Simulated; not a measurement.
# A plane-wave run on CsCdBr₃Cl

input.yaml

```yaml
crystal:
  lattice:
    - [5.428088, -0.024296, 0.036131]
    - [-0.024296, 5.473241, -0.014555]
    - [0.036131, -0.014555, 5.442816]
  atoms:
    - { symbol: Cs, position: [0.990296, 0.002561, 0.988931] }
    - { symbol: Cd, position: [0.513472, 0.516104, 0.518613] }
    - { symbol: Br, position: [0.992238, 0.523052, 0.513074] }
    - { symbol: Br, position: [0.501261, 0.005616, 0.479228] }
    - { symbol: Br, position: [0.508686, 0.502766, 0.976622] }
    - { symbol: Cl, position: [0.506987, 0.190897, 0.18042] }
kpoints:
  mp_grid: { grid: [4, 4, 4], shift: [0.0, 0.0, 0.0] }
magnetization:
  spin_polarized: false
scf:
  occupations: { method: fermi_dirac }
  lower_state_search: "off"
  max_iter: 200
hamiltonian:
  pseudopotentials: { kind: paw }
  xc: pbe
basis:
  ecutwfc: 420
  fft_grid_basis: typed
output:
  forces: true
  stress: true
  eigenvalues: true
  populations: true
  elf: true
  write_potential: true
  volumetric_format: npy
  dos:
    e_range: [-12, 8]
    de: 0.05
    projected: { site_lists: { Br: [Br], Cd: [Cd], Cl: [Cl], Cs: [Cs] } }
checkpoint:
  read: saved_state
```

Run as

```sh
dft run input.yaml --threads 2 --pin off --max-ram 2560MiB --backend cpu --events-out ev --progress --plain --runs-dir out
```

The run starts from an earlier solution of this cell. 

Output (shortened):

```
SCF iter   1: F=—  Δρ=4.59e-4  dr2=3.01e-4
SCF iter   2: F=—  Δρ=2.92e-4  dr2=1.26e-4
SCF iter   3: F=—  Δρ=9.31e-5  dr2=1.27e-5
SCF iter   4: F=—  Δρ=1.37e-5  dr2=3.89e-7
SCF iter   5: F=-23352.4889 eV  Δρ=5.42e-6  dr2=5.68e-8
Free energy (F): -23352.4889 eV
Harris-Foulkes:  -23352.4889 eV  (|F-HF|=9.56e-9)
Internal energy: -23352.4435 eV  (E = F + TS)
E sigma→0 (E₀):  -23352.4662 eV
Entropy (-TS):   -0.0455 eV (-7.579 meV/atom)
Fermi energy:    9.3285 eV
--- Forces (eV/Å), atoms counted from 1 ---
  atom   1  Cs     0.4530    -0.4487    -0.4405
  atom   2  Cd    -0.6465     1.1952    -0.1170
  atom   3  Br     0.8766    -0.2261    -0.3556
  atom   4  Br    -0.1549    -7.0464     9.8916
  atom   5  Br    -0.1637     7.2021    -3.8887
  atom   6  Cl    -0.3644    -0.6762    -5.0898
--- Stress (GPa, compression-positive) ---
       10.1779      -0.2409      -0.6207
       -0.2409      29.4443     -17.6146
       -0.6207     -17.6146      34.1698
  P = ⅓ Tr σ = 24.5974 GPa (245.974 kbar)
```

Origin: a cell with a point defect, so it need not be a known compound. Caveats: odd electron count without spin polarisation, so a magnetic state may lie lower; atoms or cell far from equilibrium.

The run behind this (6 atoms in its input) took 25 s on 2 threads (processor not recorded). The program was a development build.
